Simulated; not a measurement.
Theory: DFT PBE, scalar-relativistic, plane waves, PAW. Cutoff 420 eV, Γ-centred meshes of about 0.25 Å⁻¹ or finer for metals and 0.3 Å⁻¹ for insulators (2π included), Gaussian smearing. No spin polarisation.

Relaxed structures of Ge6Pd, with energies over the first row. Coordination counts Ge atoms around Pd (those within 1.25 times the shortest such distance or 1.15 times the sum of covalent radii).

```json
{"#": "1", "form": "P-3m1", "sites": "Ge 2d, 2d, 2c; Pd 1a", "V (Å³/atom)": "23.0", "coordination": "Pd 6", "ΔE (meV/atom)": "0"}
{"#": "2", "form": "P4/mmm", "sites": "Ge 4i, 2e; Pd 1a", "V (Å³/atom)": "19.8", "coordination": "Pd 8", "ΔE (meV/atom)": "111"}
{"#": "3", "form": "I4/mmm", "sites": "Ge 8g, 4d; Pd 2a", "V (Å³/atom)": "19.8", "coordination": "Pd 8", "ΔE (meV/atom)": "114"}
{"#": "4", "form": "P-31m", "sites": "Ge 6k; Pd 1a", "V (Å³/atom)": "19.8", "coordination": "Pd 6", "ΔE (meV/atom)": "178"}
```

A further structure, relaxed alike:

```cif
data_structure
_symmetry_space_group_name_H-M 'Cmcm'
_symmetry_Int_Tables_number 63
_cell_length_a 8.6010
_cell_length_b 8.4686
_cell_length_c 7.4364
_cell_angle_alpha 90.000
_cell_angle_beta 90.000
_cell_angle_gamma 90.000
_cell_volume 541.65
loop_
_atom_site_label
_atom_site_type_symbol
_atom_site_symmetry_multiplicity
_atom_site_Wyckoff_symbol
_atom_site_fract_x
_atom_site_fract_y
_atom_site_fract_z
_atom_site_occupancy
Ge1 Ge 8 f 0.50000 0.65296 0.03183 1
Ge2 Ge 8 g 0.72126 0.77768 0.25000 1
Ge3 Ge 8 e 0.65865 0.00000 0.00000 1
Pd1 Pd 4 c 0.50000 0.82530 0.75000 1
```

Problem. Where does it fall in the ranking, and at what energy?

Solution. It falls between rows 1 and 2, 57 meV/atom above row 1, with space group Cmcm (No. 63) and 19.3 Å³/atom. Counting Ge atoms around Pd, this cell has Pd 8 and row 1 has Pd 6. This cell and row 1 both hold Ge–Ge nets. Ge on a site of symmetry m is surrounded by 1 Pd at 2.55 Å, 3 Ge at 2.63–2.71 Å and 7 Ge at 3.22–3.25 Å; around Ge on a second site of symmetry m lie 1 Pd at 2.55 Å, 4 Ge at 2.70–2.71 Å and 4 Ge at 3.17–3.24 Å; around Ge on a site of symmetry 2 lie 3 Ge at 2.70–2.73 Å, 2 Pd at 2.74 Å and 6 Ge at 3.17–3.25 Å; around Pd lie 4 Ge at 2.55 Å and 4 Ge at 2.74 Å.

The k mesh leaves some 4 meV/atom of noise in the energy of each metallic cell. Trial moments fell under 0.15 μB along the way in P-3m1, Cmcm, P4/mmm, I4/mmm and P-31m; another start might hold them. With atoms moved at random, row 1 came back. Row 2, row 3, row 4 and the further cell had no clear such test and can be saddle points.

Wall-clock times, where recorded: PBE single point (5 runs, 7 to 14 atoms), 11 to 50 s each on one thread; PBE cell relaxation (5 runs, 7 to 14 atoms), 70 s to 5.1 min each on one thread; PBE phonon run, 12 min on 3 threads. They ran on Intel Xeon 6975P-C (Granite Rapids). Launch command of the longest: `dft run input.yaml --threads 3 --pin off --max-ram 7680MiB --backend cpu --events-out ev --progress --plain --runs-dir out`. This isn't a like-for-like benchmark. The hosts were shared, so the times are rough. The program was a development build.
